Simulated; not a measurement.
## Equation of state of antimony, dhcp

Method: DFT, RPBE, plane waves (420 eV) with PAW, scalar-relativistic. The PAW files were generated under PBE, with cores re-solved for the functional.

The cell is scaled uniformly from the relaxed one, with fractional coordinates and shape fixed. Energies are extrapolated to zero smearing, pressures are those at the given smearing. Magnetic state: spin not included.

| V (Å³/atom) | E − E₀ (meV/atom) | P (GPa) |
| --- | --- | --- |
| 24.695 | 93.6 | 9.75 |
| 25.818 | 39.4 | 5.85 |
| 26.940 | 9.7 | 2.71 |
| 28.063 | 0.0 | 0.18 |
| 29.185 | 6.4 | -1.86 |
| 30.308 | 25.8 | -3.48 |
| 31.430 | 55.4 | -4.76 |

Fit a third-order Birch-Murnaghan equation.

V₀ = 28.14 Å³/atom, B₀ = 56 GPa, B₀′ = 4.4.

Cost: 7 timed runs behind this (RPBE equation of state; inputs of 4 atoms) took 3.4 to 4.3 s of wall time each (median 3.7 s), on 2 threads (processor not recorded). The program was a development build.
